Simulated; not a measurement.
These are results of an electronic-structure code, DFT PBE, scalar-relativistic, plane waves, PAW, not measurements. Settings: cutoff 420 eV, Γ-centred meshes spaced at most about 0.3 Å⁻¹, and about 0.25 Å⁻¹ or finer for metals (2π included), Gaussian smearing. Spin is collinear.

These are static total energies at zero pressure.

**Question.** Order these relaxed structures of CdO5 by energy, lowest first, with the energy over the lowest of them.
A.
(parallel moments up to 0.4 μB)
```
CELL_PARAMETERS angstrom
4.39620 0.00000 0.00000
-2.19810 3.80722 0.00000
0.00000 0.00000 8.04682
ATOMIC_POSITIONS crystal
Cd 0.00000 0.00000 0.00000
O 0.00000 0.00000 0.57562
O 0.00000 0.00000 0.42438
O 0.50000 0.00000 0.00000
O 0.00000 0.50000 0.00000
O 0.50000 0.50000 0.00000
```

B.
(parallel moments up to 1.5 μB)
```
CELL_PARAMETERS angstrom
3.44322 0.00000 0.00000
-1.72161 2.98192 0.00000
0.00000 0.00000 9.54520
ATOMIC_POSITIONS crystal
Cd 0.00000 0.00000 0.00000
O 0.66667 0.33333 0.11457
O 0.00000 0.00000 0.38486
O 0.66667 0.33333 0.50000
O 0.00000 0.00000 0.61514
O 0.66667 0.33333 0.88543
```

**Answer.** A (0 meV/atom), B (743 meV/atom). Forms: A P6/mmm; B P-6m2. Counting O atoms around Cd (those within 1.25 times the shortest such distance or 1.15 times the sum of covalent radii): A has Cd 6; B has Cd 6. A holds O–O pairs (shortest 1.22 Å, as in O₂); in B the shortest O–O distance is 2.19 Å. Both come from invented guesses. Even the lowest of the cells shown lies +0.52 eV/atom against the elements.

Weakly bound directions are ill-defined at this level, which has no dispersion term (P6/mmm, P-6m2), and this can change margins and order among such cells. Another magnetic order may lie lower. Cells relaxed within their symmetry can be saddle points. Some candidate types were left out of the draw beforehand, so a known form may be missing.
